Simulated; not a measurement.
A crystal relaxed with r2SCAN in a PAW code has space group I-4m2 (No. 119) and a = 4.035 Å, c = 17.113 Å.

```csv
atom,site,x,y,z
Xx,4e,0.0000,0.0000,0.1733
Al,2c,0.0000,0.5000,0.2500
Al,4f,0.5000,0.0000,0.4037
Sb,2b,0.5000,0.5000,0.0000
```

With r2SCAN the valence top lies at Γ and the conduction bottom at M, 1.33 eV higher; the smallest vertical gap, at Γ–M (0.20 of the way from Γ), is 1.54 eV. A second conduction valley, at X, lies only 4 meV higher, so their order isn't settled. HSE06 gives an indirect gap of 1.63 eV, from Γ to M; the least direct gap is 1.85 eV at Γ–M (0.33 of the way from Γ). A second conduction valley, at X, lies only 3 meV higher, so their order isn't settled. Meshes: r2SCAN 10×10×10, HSE06 6×6×6.

Task: Which element is Xx?
A. As
B. Bi
C. N
D. P

Result: D. Xx is P: Al3SbP2 as one 6-atom ordering (I-4m2) on the zincblende lattice. Around P lie 4 Al at 2.41 Å; around Al lie 4 P at 2.41 Å; around Al lie 2 P at 2.41 Å and 2 Sb at 2.60 Å; around Sb lie 4 Al at 2.60 Å.

No spin polarisation. The prototype was imposed, so other structures may be more stable.

Spin-orbit coupling is left out, which matters wherever the heavy atoms make up the band edges.

Run times: 6 timed runs behind this (inputs of 6 atoms) needed 11 s to 4.7 min of wall time each (median 41 s), on 4 threads of Arm Neoverse V2. For example: r2SCAN single point, 18 s; r2SCAN relaxation, 48 s; HSE06 single point, 4.5 min. This isn't a like-for-like benchmark. The hosts were shared, so the times are rough. The program was a development build.
